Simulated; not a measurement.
Level of theory: DFT PBE, scalar-relativistic, plane waves, PAW. Settings: cutoff 420 eV, Γ-centred meshes spaced at most about 0.3 Å⁻¹, and about 0.25 Å⁻¹ or finer for metals (2π included), Gaussian smearing. No spin polarisation in the final relaxations.

All energies are static (0 K, no zero-point motion). All come from trial cells, and lower structures may exist.

**Question.** Which of these relaxed structures of SbTeS is the lowest in energy?
A.

```cif
data_structure
_symmetry_space_group_name_H-M 'P-6m2'
_symmetry_Int_Tables_number 187
_cell_length_a 3.8686
_cell_length_b 3.8686
_cell_length_c 12.3382
_cell_angle_alpha 90.000
_cell_angle_beta 90.000
_cell_angle_gamma 120.000
_cell_volume 159.92
loop_
_atom_site_label
_atom_site_type_symbol
_atom_site_symmetry_multiplicity
_atom_site_Wyckoff_symbol
_atom_site_fract_x
_atom_site_fract_y
_atom_site_fract_z
_atom_site_occupancy
Sb1 Sb 1 a 0.00000 0.00000 0.00000 1
Sb2 Sb 1 b 0.00000 0.00000 0.50000 1
Te1 Te 2 h 0.33333 0.66667 0.32859 1
S1 S 2 i 0.66667 0.33333 0.13698 1
```

B.

```cif
data_structure
_symmetry_space_group_name_H-M 'P-6m2'
_symmetry_Int_Tables_number 187
_cell_length_a 4.8976
_cell_length_b 4.8976
_cell_length_c 3.5484
_cell_angle_alpha 90.000
_cell_angle_beta 90.000
_cell_angle_gamma 120.000
_cell_volume 73.71
loop_
_atom_site_label
_atom_site_type_symbol
_atom_site_symmetry_multiplicity
_atom_site_Wyckoff_symbol
_atom_site_fract_x
_atom_site_fract_y
_atom_site_fract_z
_atom_site_occupancy
Sb1 Sb 1 a 0.00000 0.00000 0.00000 1
Te1 Te 1 f 0.66667 0.33333 0.50000 1
S1 S 1 c 0.33333 0.66667 0.00000 1
```

C.

```cif
data_structure
_symmetry_space_group_name_H-M 'P3m1'
_symmetry_Int_Tables_number 156
_cell_length_a 3.9423
_cell_length_b 3.9423
_cell_length_c 6.5503
_cell_angle_alpha 90.000
_cell_angle_beta 90.000
_cell_angle_gamma 120.000
_cell_volume 88.16
loop_
_atom_site_label
_atom_site_type_symbol
_atom_site_symmetry_multiplicity
_atom_site_Wyckoff_symbol
_atom_site_fract_x
_atom_site_fract_y
_atom_site_fract_z
_atom_site_occupancy
Sb1 Sb 1 a 0.00000 0.00000 0.31407 1
Te1 Te 1 b 0.33333 0.66667 0.60378 1
S1 S 1 c 0.66667 0.33333 0.08215 1
```

D.

```cif
data_structure
_symmetry_space_group_name_H-M 'P4/nmm:1'
_symmetry_Int_Tables_number 129
_cell_length_a 4.1746
_cell_length_b 4.1746
_cell_length_c 9.5218
_cell_angle_alpha 90.000
_cell_angle_beta 90.000
_cell_angle_gamma 90.000
_cell_volume 165.94
loop_
_atom_site_label
_atom_site_type_symbol
_atom_site_symmetry_multiplicity
_atom_site_Wyckoff_symbol
_atom_site_fract_x
_atom_site_fract_y
_atom_site_fract_z
_atom_site_occupancy
Sb1 Sb 2 c 0.50000 0.00000 0.49750 1
Te1 Te 2 c 0.50000 0.00000 0.19013 1
S1 S 2 c 0.50000 0.00000 0.81450 1
```

**Answer.** C. It has space group P3m1 (No. 156); the next, A, with space group P-6m2 (No. 187), lies 124 meV/atom higher. The shortest distance is 2.74 Å (Sb–S) in the lowest and 2.80 Å (Sb–S) in the next.

No dispersion correction is applied, so the spacing and binding between layers, chains or molecules are poorly described (P3m1, P4/nmm), and this can change margins and order among such cells. These runs have no spin–orbit coupling, which can matter for Sb and Te. In P3m1, P-6m2 at 24.6 Å³/atom an odd number of electrons in the primitive cell allows no gap without spin; a larger cell or a magnetic state could open one. A magnetic state wasn't ruled out in cells without spin, among them P3m1, P-6m2 at 24.6 Å³/atom. Cells relaxed within their symmetry can be saddle points. Some types were kept out of the candidates beforehand, so the set may lack a known form.

Time and hardware: 4 of the runs behind this (PBE cell relaxation; inputs of 3 to 6 atoms) needed 49 s to 3.2 min of wall time each, on one thread of Intel Xeon Platinum 8375C (Ice Lake). Launch command: `dft run input.yaml --threads 1 --pin off --max-ram 2560MiB --backend cpu --events-out ev --progress --plain --runs-dir out`. The hosts were shared with other jobs. The program was a development build.
